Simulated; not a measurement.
# Strain and the gap of KCaI3 (cubic perovskite)

KCaI3 built on the cubic perovskite prototype, relaxed with r2SCAN. The symmetry is Pm-3m (No. 221, cubic); a = 6.141 Å in the conventional setting, 46.32 Å³ an atom. Around K lie 12 I at 4.34 Å; around Ca lie 6 I at 3.07 Å; around I lie 2 Ca at 3.07 Å and 4 K at 4.34 Å.

The axes x, y and z are those of this cell:
```yaml
crystal:
  lattice:
    - [6.14102, 0.00000, 0.00000]
    - [0.00000, 6.14102, 0.00000]
    - [0.00000, 0.00000, 6.14102]
  atoms:
    - { symbol: K, position: [0.00000, 0.00000, 0.00000] }
    - { symbol: Ca, position: [0.50000, 0.50000, 0.50000] }
    - { symbol: I, position: [0.50000, 0.50000, 0.00000] }
    - { symbol: I, position: [0.50000, 0.00000, 0.50000] }
    - { symbol: I, position: [0.00000, 0.50000, 0.50000] }
```

Unstrained: With PBE the valence top lies at R and the conduction bottom at Γ, 3.267 eV higher; the smallest vertical gap, at Γ, is 3.596 eV. The r2SCAN gap is indirect, 3.896 eV (R to Γ), below the direct gap of 4.240 eV at Γ. With HSE06 the valence top lies at R and the conduction bottom at Γ, 4.203 eV higher; the smallest vertical gap, at Γ, is 4.557 eV. Meshes: PBE 4×4×4, r2SCAN 4×4×4, HSE06 2×2×2. Strains are changes of length per length, and xy shears are angles. After each strain the atoms were relaxed again with r2SCAN within the symmetry that the strain leaves, so tilts or polar shifts that break it weren't tested; points keep the names that they have in the unstrained zone. All values are calculated for a non-magnetic cell, which may be hypothetical.

Changes of the least gap in eV (an overlap counts as a negative gap):
```json
{"strain": "epitaxial -1.0 % in the xy plane, free normal strain +0.50 %", "volume change (%)": "-1.5", "space group": "P4/mmm", "PBE": "-0.015", "r2SCAN": "-0.021", "HSE06": "-0.017", "energy rise, r2SCAN (meV/atom)": "1.2"}
{"strain": "xy shear, engineering strain (angle) +4.0 %", "volume change (%)": "0.0", "space group": "Cmmm", "PBE": "-0.031", "r2SCAN": "-0.039", "HSE06": "-0.029", "energy rise, r2SCAN (meV/atom)": "1.3"}
{"strain": "uniaxial -1.0 % along z", "volume change (%)": "-1.0", "space group": "P4/mmm", "PBE": "-0.001", "r2SCAN": "-0.005", "HSE06": "-0.003", "energy rise, r2SCAN (meV/atom)": "0.6"}
{"strain": "isotropic +0.5 % on every length", "volume change (%)": "+1.5", "space group": "Pm-3m", "PBE": "-0.008", "r2SCAN": "-0.004", "HSE06": "-0.007", "energy rise, r2SCAN (meV/atom)": "0.5"}
```

Epitaxial -1.0 % in the xy plane, free normal strain +0.50 %. HSE06: the gap goes from 4.203 to 4.186 eV (-0.017 eV). Stress change with r2SCAN, compression positive: xx +0.43, yy +0.43, zz -0.05 GPa.

Xy shear, engineering strain (angle) +4.0 %. HSE06: the gap goes from 4.203 to 4.174 eV (-0.029 eV). Stress change with r2SCAN, compression positive: xx +0.01, yy +0.01, zz 0.00, xy -0.22 GPa.

Uniaxial -1.0 % along z, other directions held. HSE06: the gap goes from 4.203 to 4.200 eV (-0.003 eV). Stress change with r2SCAN, compression positive: xx +0.07, yy +0.07, zz +0.39 GPa.

Isotropic +0.5 % on every length. HSE06: the gap goes from 4.203 to 4.196 eV (-0.007 eV). Stress change with r2SCAN, compression positive: xx -0.24, yy -0.24, zz -0.24 GPa. For HSE06, dE_g/d ln V = -0.5 eV over this step.

Spin-orbit coupling is left out, which matters wherever the heavy atoms make up the band edges.

The meshes of the hybrids are coarse, so their gaps aren't converged to the digits shown.

Wall times with 5 atoms in the input: PBE single point (5 runs), 3 to 5.4 s each; r2SCAN single point (5 runs), 5.8 to 11 s each; HSE06 single point (5 runs), 33 to 40 s each. They ran on 2 threads of Intel Xeon Platinum 8488C (Sapphire Rapids). Launch command: `dft run input.yaml --threads 2 --pin off --max-ram 2211MiB --backend cpu --events-out ev --progress --plain --runs-dir out`. The times give a sense of scale, and aren't a controlled comparison. The hosts were shared with other jobs. The program was a development build.
